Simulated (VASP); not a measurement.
Here is a VASP 6.6.1 calculation.

INCAR

```
PREC = Accurate
ENCUT = 600
EDIFF = 1E-7
ISMEAR = -1
SIGMA = 0.05
LREAL = F
LASPH = T
NELM = 80
ALGO = Normal
ISIF = 3
LWAVE = F
LCHARG = F
GGA = CA
IBRION = 2
NSW = 60
EDIFFG = -0.01
PSTRESS = 0
```

Contents of KPOINTS:

```
Automatic mesh
0
Gamma
  10 10 6
```

File POSCAR:

```
PdAu
1.0
    3.0511124600      0.0000000000      0.0000000000
   -1.5255562300      2.6423409000      0.0000000000
    0.0000000000      0.0000000000      4.5750164600
Pd Au
1 1
Direct
    0.0000000000      0.0000000000      0.5000000000
    0.6666666700      0.3333333300      0.0000000000
```

Potentials or basis: VASP PAW LDA potentials, release 64 (Pd, Au).

The run is started by

```console
$ cat potpaw_LDA.64/Pd/POTCAR potpaw_LDA.64/Au/POTCAR > POTCAR
$ mpirun -np 1 vasp_std > vasp.out
```

Problem. What does it give for the relaxed cell?

Solution. a = 2.779 Å, b = 2.779 Å, c = 4.612 Å, α = 90.00°, β = 90.00°, γ = 120.00°.

Problem. What does it give for the relaxed volume?

Solution. 15.42 Å³/atom.

Problem. Estimate the space group after relaxing (to 0.05 Å).

Solution. P-6m2 (No. 187).

Problem. Estimate the band gap on the k mesh.

Solution. None (metal or under the smearing width).

Step by step:
```csv
step,energy change (eV),largest force (eV/Å),pressure (GPa),volume (Å³)
1,0.0000,0.0000,-21.26,36.88
2,0.5469,0.0000,72.86,25.30
3,-0.4772,0.0000,-1.11,31.26
4,-0.4784,0.0000,-0.01,31.09
5,-0.4785,0.0000,0.71,30.98
6,-0.5410,0.0000,1.72,30.63
7,-0.5520,0.0000,3.19,30.38
8,-0.5417,0.0000,-5.21,31.68
9,-0.5566,0.0000,-0.03,30.84
```

Caveat: the volume moved by over 15 % at a fixed basis, so the end points are rough. The run has no spin-orbit coupling, so splittings on Au are missing.

The LDA cell relaxation behind this (2 atoms in its input) took 2 min of wall time on one MPI rank of Intel Xeon Platinum 8559C (Emerald Rapids). The host was shared with other jobs.
